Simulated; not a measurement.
SnSe2 placed in the structure of CaF2 (space group No. 225) was put through the program (plane waves). It starts from the PBEsol minimum.

Starting structure:
```
CELL_PARAMETERS angstrom
0.00000 3.37863 3.37863
3.37863 0.00000 3.37863
3.37863 3.37863 0.00000
ATOMIC_POSITIONS crystal
Sn 0.00000 0.00000 0.00000
Se 0.75000 0.75000 0.75000
Se 0.25000 0.25000 0.25000
```

Main lines of the log:
```
Functional definition: r2SCAN+rVV10
Crystal: 3 atoms, lattice volume = 77.135 Å³
Basis set: ecut = 500 eV, 1917 PW (Γ)
Bands: 28, of which v1, the nominal top of the filled ones, is band 23 counted from 1 (22 counted from 0)
Symmetry: 48 space group operations
Space group: Fm-3m (ITA 225)
k-points: 16 of 216
rVV10 density: all electrons in the spheres
preconditioner: auto → LDOS  [σ=0.030 eV  ℏωp=21.6 eV  β→1.0]
SCF 1 converged in 8 iterations: F = -16989.971818 eV  dr2 = 2.52e-9
relax step 1: F+E_penalty+E_count = -16989.97181809 eV  P = +0.509 GPa  Ω = 77.135 Å³
SCF 2 converged in 6 iterations: F = -16989.972532 eV  dr2 = 4.83e-9
relax step 2: F+E_penalty+E_count = -16989.97253159 eV  P = -0.261 GPa  Ω = 78.147 Å³
SCF 3 converged in 5 iterations: F = -16989.972832 eV  dr2 = 3.06e-8
relax step 3: F+E_penalty+E_count = -16989.97283186 eV  P = -0.005 GPa  Ω = 77.801 Å³
SCF 4 converged in 5 iterations: F = -16989.972850 eV  dr2 = 2.29e-11
relax step 4: F+E_penalty+E_count = -16989.97285031 eV  P = -0.004 GPa  Ω = 77.801 Å³  (SCF on a basis re-selected at this cell)
SCF converged after 5 iterations
Free energy (F): -16989.972850 eV
Internal energy: -16989.960681 eV  (E = F + TS)
E sigma→0 (E₀):  -16989.966766 eV
Entropy (-TS):   -0.012169 eV (-4.056 meV/atom)
Fermi energy:    8.470622 eV
--- Stress (GPa, compression-positive) ---
       -0.004296       0.000000       0.000000
        0.000000      -0.004296       0.000000
        0.000000       0.000000      -0.004296
  P = ⅓ Tr σ = -0.0043 GPa (-0.043 kbar)
--- Relaxed structure (3 steps of the walk, 3 accepted, 1 SCFs on fresh bases) ---
  F+E_penalty+E_count = -16989.97285031 eV
  cell:  # Å, volume = 77.8008 Å³
    - [0.000000, 3.388322, 3.388322]
    - [3.388322, 0.000000, 3.388322]
    - [3.388322, 3.388322, 0.000000]
  atoms:
    - { symbol: Sn, position: [0.000000, 0.000000, 0.000000] }
    - { symbol: Se, position: [0.750000, 0.750000, 0.750000] }
    - { symbol: Se, position: [0.250000, 0.250000, 0.250000] }
```

Question: Reconstruct the input.

Answer:
```yaml
crystal:
  # lattice and atoms as above
kpoints:
  mp_grid: { grid: [6, 6, 6] }
hamiltonian:
  xc: r2scan
  dispersion: rvv10
scf:
  occupations: { method: fermi_dirac, width: 0.03 }
relax:
  f_tol: 0.01
  cell: {}
  max_steps: 120
```
The relax steps with a changing cell volume need the relax block with cell. Keys that aren't typed take their defaults; thresholds and the kind of smearing can't be read off these lines.

Command: `dft run input.yaml --threads 2 --pin off --max-ram 29491MiB --backend cpu --events-out ev --progress --plain --runs-dir out`.

Question: It took 13 s on 2 threads of AMD EPYC 7R13 Processor (Zen 3), with other jobs on the host. What peak of host memory did it reach?

Answer: About 0.82 GiB.

Note: simulated data, non-magnetic, for a generated structure that need not be the stable one.

Where bands overlap the cell is a metal at that level, and these k meshes limit energies, forces and stress. Overlaps of a few tenths of an eV in semilocal functionals can be an artefact that a hybrid or GW lifts.
